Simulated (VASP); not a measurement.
# PbSe: molecular dynamics at constant energy

PbSe, Cmcm (no. 63), 8 atoms in the cell. PBE, molecular dynamics; PAW potentials Pb, Se (PBE set).

Ensemble: NVE; Starting temperature (K): 1600.

## Input

INCAR:
```
SYSTEM = PbSe
GGA = PE
PREC = Normal
ENCUT = 210
EDIFF = 1E-6
NELMIN = 4
NELM = 60
ALGO = Normal
LREAL = Auto
LASPH = .True.
ISMEAR = 0
SIGMA = 0.05
ISYM = 0
LWAVE = .False.
LCHARG = .False.
IBRION = 0
NSW = 60
POTIM = 3.0
TEBEG = 1600
ISIF = 2
RANDOM_SEED = 423464 0 0
MDALGO = 2
SMASS = -3
KPAR = 2
```

KPOINTS:
```
k-points
0
Gamma
  3 1 2
```

POSCAR:
```
PbSe
1.0
    4.3097531800      0.0000000000      0.0000000000
    0.0000000000     12.2678947000      0.0000000000
    0.0000000000      0.0000000000      4.4504935700
Pb Se
4 4
Direct
    0.0000000000      0.6317607300      0.2500000000
    0.5000000000      0.8682392700      0.7500000000
    0.5000000000      0.1317607300      0.2500000000
    0.0000000000      0.3682392700      0.7500000000
    0.0000000000      0.8612899600      0.2500000000
    0.5000000000      0.6387100400      0.7500000000
    0.5000000000      0.3612899600      0.2500000000
    0.0000000000      0.1387100400      0.7500000000
```

Commands:
```
cat potpaw_PBE.64/Pb/POTCAR potpaw_PBE.64/Se/POTCAR > POTCAR
mpirun -np 2 vasp_std > vasp.out
```

## Result

- Rise of the mean potential energy above the start (meV/atom): 65.2
- Mean temperature (K): 1023
- Standard error of the mean temperature (K): 146.4
- Electronic steps per ionic step after the first: 4.1

Course of the run:

| Time (fs) | Temperature (K) | Potential energy less the first (meV/atom) |
|---|---|---|
| 3 | 1599 | 0.0 |
| 18 | 1561 | 4.3 |
| 30 | 1488 | 12.6 |
| 45 | 1323 | 31.2 |
| 57 | 1122 | 54.0 |
| 72 | 845 | 85.4 |
| 84 | 705 | 101.2 |
| 99 | 695 | 102.2 |
| 111 | 762 | 94.7 |
| 126 | 837 | 86.2 |
| 138 | 863 | 83.2 |
| 153 | 874 | 82.0 |
| 165 | 890 | 80.2 |
| 180 | 918 | 77.1 |

The mean temperature lies below the starting 1600 K, since the atoms start on their sites and part of their kinetic energy turns into potential energy.

REPORT:
```
MDALGO =   2
               SCALING =       0
                 CNEXP =     9.000   14.000
           RANDOM_SEED =            423464                0                0

   original number of atomic DOF:         21
   number of independent constraints:      0
   number of active DOF:                  21

========================================
         MD step No.       1
========================================

  Atomic velocities initialized by STEP_tb

  >Energies
                    E_tot             E_pot             E_kin               EPS                ES
   e_b>   -0.30293983E+02   -0.31741178E+02    0.14471949E+01    0.00000000E+00    0.00000000E+00

  >Temperature
               T_sim     T_inst
   tmprt>   1600.000   1599.419

  >Thermostat:
           s(n+1) sdot(n+1)      s(n)   sdot(n)        Qs
   s_b>   0.00000   0.00000   0.00000   0.00000  -3.00000

           RANDOM_SEED =            423464               48                0

[... steps left out ...]

========================================
         MD step No.      60
========================================

  >Energies
                    E_tot             E_pot             E_kin               EPS                ES
   e_b>   -0.30294098E+02   -0.31124539E+02    0.83044133E+00    0.00000000E+00    0.00000000E+00

  >Temperature
               T_sim     T_inst
   tmprt>   1600.000    917.792

  >Thermostat:
           s(n+1) sdot(n+1)      s(n)   sdot(n)        Qs
   s_b>   0.00000   0.00000   0.00000   0.00000  -3.00000

           RANDOM_SEED =            423464               48                0
```

OSZICAR:
```
N       E                     dE             d eps       ncg     rms          rms(c)
DAV:   1     0.131571469647E+03    0.13157E+03   -0.89208E+03   200   0.616E+02
DAV:   2    -0.204110719066E+02   -0.15198E+03   -0.14929E+03   253   0.150E+02
DAV:   3    -0.329541516538E+02   -0.12543E+02   -0.12501E+02   251   0.485E+01
DAV:   4    -0.331970665681E+02   -0.24291E+00   -0.24260E+00   256   0.718E+00
DAV:   5    -0.332024382232E+02   -0.53717E-02   -0.53689E-02   264   0.982E-01    0.157E+01
DAV:   6    -0.317669230816E+02    0.14355E+01   -0.42930E+00   232   0.678E+00    0.848E+00
DAV:   7    -0.317598533279E+02    0.70698E-02   -0.14908E+00   271   0.397E+00    0.431E+00
DAV:   8    -0.317472310394E+02    0.12622E-01   -0.78835E-02   256   0.116E+00    0.257E+00
DAV:   9    -0.317409480282E+02    0.62830E-02   -0.36684E-02   256   0.630E-01    0.718E-01
DAV:  10    -0.317411114367E+02   -0.16341E-03   -0.23929E-03   256   0.205E-01    0.187E-01
DAV:  11    -0.317411395233E+02   -0.28087E-04   -0.10541E-04   272   0.387E-02    0.142E-01
DAV:  12    -0.317411770317E+02   -0.37508E-04   -0.10634E-04   247   0.519E-02    0.205E-02
[... left out ...]
     58 T=   907. E= -.30294088E+02 F= -.31114553E+02 E0= -.31114552E+02  EK= 0.82047E+00 SP= 0.00E+00 SK= 0.00E+00
     59 T=   912. E= -.30294086E+02 F= -.31119717E+02 E0= -.31119716E+02  EK= 0.82563E+00 SP= 0.00E+00 SK= 0.00E+00
[... last step whole ...]
       N       E                     dE             d eps       ncg     rms          rms(c)
DAV:   1    -0.311245189178E+02   -0.48015E-02   -0.23786E-02   361   0.195E+00    0.104E-02
DAV:   2    -0.311245386513E+02   -0.19733E-04   -0.22222E-04   221   0.686E-02    0.561E-03
DAV:   3    -0.311245389445E+02   -0.29315E-06   -0.35872E-06   245   0.756E-03    0.379E-03
DAV:   4    -0.311245389502E+02   -0.57642E-08   -0.28983E-07   139   0.245E-03
     60 T=   918. E= -.30294098E+02 F= -.31124539E+02 E0= -.31124537E+02  EK= 0.83044E+00 SP= 0.00E+00 SK= 0.00E+00
```

Limits: 180 fs of 8 atoms are too short for converged averages; the cell is only 4.3 Å across, so each atom moves in step with near copies of itself.

VASP 6.6.1 took 146 s on 2 cores (AMD EPYC 7R13 (Zen 3)), a shared host.
